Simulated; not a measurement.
**A plane-wave run on KMnAs**

input.yaml

```yaml
crystal:
  lattice:
    - [4.257406, 0.0, 0.0]
    - [0.0, 4.257406, 0.0]
    - [0.0, 0.0, 7.65734]
  atoms:
    - { symbol: K, position: [0.0, 0.5, 0.644] }
    - { symbol: K, position: [0.5, 0.0, 0.356] }
    - { symbol: As, position: [0.0, 0.5, 0.182] }
    - { symbol: As, position: [0.5, 0.0, 0.818] }
    - { symbol: Mn, position: [0.0, 0.0, 0.0] }
    - { symbol: Mn, position: [0.5, 0.5, 0.0] }
  symmetry: { tolerance: 0.0003 }
kpoints:
  mp_grid: { grid: [8, 8, 5], shift: [0, 0, 0] }
  band_path:
    path:
      - [0.0, 0.0, 0.0]
      - [0.0, 0.5, 0.0]
      - [0.5, 0.5, 0.0]
      - [0.0, 0.0, 0.0]
      - [0.0, 0.0, 0.5]
      - [0.0, 0.5, 0.5]
      - [0.5, 0.5, 0.5]
      - [0.0, 0.0, 0.5]
    npoints: 7
magnetization:
  spin_polarized: false
scf:
  occupations: { method: fermi_dirac }
  lower_state_search: "off"
  max_iter: 200
hamiltonian:
  pseudopotentials: { kind: paw }
  xc: r2scan
basis:
  ecutwfc: 500
  fft_grid_basis: typed
output:
  forces: true
  stress: true
  eigenvalues: true
  bader: true
  populations: true
  elf: true
  write_potential: true
  volumetric_format: npy
  dos:
    e_range: [-12, 8]
    de: 0.05
    projected: { site_lists: { As: [As], K: [K], Mn: [Mn] } }
checkpoint:
  read: saved_state
```

The saved state is an earlier solution for the same cell, perhaps on another mesh. 

Excerpt of what it printed:

```
Free energy (F): -20621.5981 eV
Harris-Foulkes:  -20621.5981 eV  (|F-HF|=2.25e-8)
Internal energy: -20621.3399 eV  (E = F + TS)
E sigma→0 (E₀):  -20621.4690 eV
Entropy (-TS):   -0.2582 eV (-43.037 meV/atom)
Fermi energy:    8.9157 eV
--- Forces (eV/Å), atoms counted from 1 ---
  atom   1  K      0.0000     0.0000     0.1625
  atom   2  K      0.0000     0.0000    -0.1625
  atom   3  As     0.0000     0.0000    -1.7369
  atom   4  As     0.0000     0.0000     1.7369
  atom   5  Mn     0.0000     0.0000     0.0000
  atom   6  Mn     0.0000     0.0000     0.0000
--- Stress (GPa, compression-positive) ---
       -9.7699       0.0000       0.0000
        0.0000      -9.7699       0.0000
        0.0000       0.0000      -4.7000
  P = ⅓ Tr σ = -8.0800 GPa (-80.800 kbar)
--- Löwdin populations: 6 sites ---
  site symbol       q [e]
     0      K      8.3100
     1      K      8.3100
     2     As     15.8499
     3     As     15.8499
     4     Mn     14.5645
     5     Mn     14.5645
  spilling = 0.0071 (of n_electrons = 78.0000)
--- Bader charges: 6 sites ---
  site symbol  charge [e]  shift [e]
     0      K      0.7292     0.0000
     1      K      0.7292     0.0000
     2     As     -1.1914     0.0019
     3     As     -1.1914     0.0019
     4     Mn      0.4623     0.0019
     5     Mn      0.4623     0.0019
```

Origin: a known structure type with other elements, at an estimated volume, so it need not be a known compound. Caveats: no spin polarisation, so a magnetic state may lie lower; atoms or cell far from equilibrium.

Time and hardware: the run behind this (6 atoms in its input) took 79 s on one thread (processor not recorded). The program was a development build.
